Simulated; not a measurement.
Theory: DFT PBE, scalar-relativistic, plane waves, PAW. Cutoff 420 eV, Γ-centred meshes of about 0.25 Å⁻¹ or finer for metals and 0.3 Å⁻¹ for insulators (2π included), Gaussian smearing. No spin polarisation.

Temperature and zero-point effects are left out.

Compare these two cells of InF3, each relaxed at this level.

1.

Space group P6_3/mcm (No. 193). a = 5.486 Å, b = 5.486 Å, c = 6.001 Å, α = 90.00°, β = 90.00°, γ = 120.00°
| atom | site | symmetry | x | y | z |
| --- | --- | --- | --- | --- | --- |
| In | 2b | -3.m | 0.0000 | 0.0000 | 0.0000 |
| F | 6g | m2m | 0.2772 | 0.2772 | 0.2500 |

2.

Space group C2/m (No. 12). a = 5.822 Å, b = 10.073 Å, c = 5.270 Å, α = 90.00°, β = 111.17°, γ = 90.00°
```json
{"atom": "In", "site": "4h", "symmetry": "2", "x": "0.5000", "y": "0.3335", "z": "0.5000"}
{"atom": "F", "site": "8j", "symmetry": "1", "x": "0.2348", "y": "0.1916", "z": "0.2746"}
{"atom": "F", "site": "4i", "symmetry": "m", "x": "0.8101", "y": "0.0000", "z": "0.2743"}
```

Question: Which would you expect to be lower, and how large is the difference?

Answer: Cell 2 is lower, by 111 meV/atom. Cell 1 has space group P6_3/mcm (No. 193), 19.6 Å³/atom and a gap of 4.25 eV on its mesh; cell 2 has space group C2/m (No. 12), 18.0 Å³/atom and a gap of 4.35 eV. Counting F atoms around In (those within 1.25 times the shortest such distance or 1.15 times the sum of covalent radii), cell 1 and cell 2 both have In 6. Both come from trial cells of a structure search, whose lowest cell (ReO3 type, Pm-3m, 18.4 Å³/atom) lies 60 meV/atom below the lower of the two. The part of the Crystallography Open Database at hand lists InF3 in space group No. 167, which no cell shown has.

No dispersion correction is applied, so the spacing and binding between layers, chains or molecules are poorly described (P6_3/mcm, C2/m), and this can change margins and order among such cells. Kohn–Sham gaps at this level usually fall short of measured ones. With atoms moved at random, cell 2 came back. Cell 1 had no clear such test and can be a saddle point. Some structure types and database cells were kept out of the candidates from the start, so a known form may be missing.

Run times: 3 of the runs behind this (PBE cell relaxation; inputs of 4 to 8 atoms) took 3.7 s to 2.3 min of wall time each, on one thread of Intel Xeon 6975P-C (Granite Rapids). Launch command: `dft run input.yaml --threads 1 --pin off --max-ram 2560MiB --backend cpu --events-out ev --progress --plain --runs-dir out`. The hosts were shared, and the program was a development build.
